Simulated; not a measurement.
Crystal: Te2Os.

```
Os Te
1.0
     0.00000    3.35547    3.35547
     3.35547    0.00000    3.35547
     3.35547    3.35547    0.00000
Os Te
1 2
Direct
  0.00000 0.00000 0.00000
  0.25000 0.25000 0.25000
  0.75000 0.75000 0.75000
```

The cell comes from a database or a generator and needn't be the stable form of this composition.

Base run:

```yaml
Program: an electronic-structure code
Functional: PBE
Potentials_or_basis: built-in PAW
Cutoff: 420 eV
Density_cutoff: 1680 eV
k_mesh: 7 × 7 × 7
Occupations: fermi-dirac, width 0.05 eV
Spin: no spin polarisation
```

Its results: band gap on the k mesh none (metal or under the smearing width); pressure -7.7 GPa.

Problem. The run is repeated on the same cell with these changes: functional from PBE to PBEsol. What comes out?

Solution. Band gap on the k mesh none (metal or under the smearing width); pressure -11.8 GPa.

PBEsol binds more tightly than PBE, so the same cell stands under less pressure.

Caveats: the PAW data sets come from PBE, with cores solved anew for the run's functional, which leaves a small shift of forces and pressure (some runs).

Not every run made on this cell is shown here.

Wall times with 3 atoms in the input: PBEsol band structure, 5 s; PBE band structure, 7.5 s. They ran on 2 threads of Arm Neoverse V1. Each time covers all that its run computed. The hosts were shared, and the program was a development build.
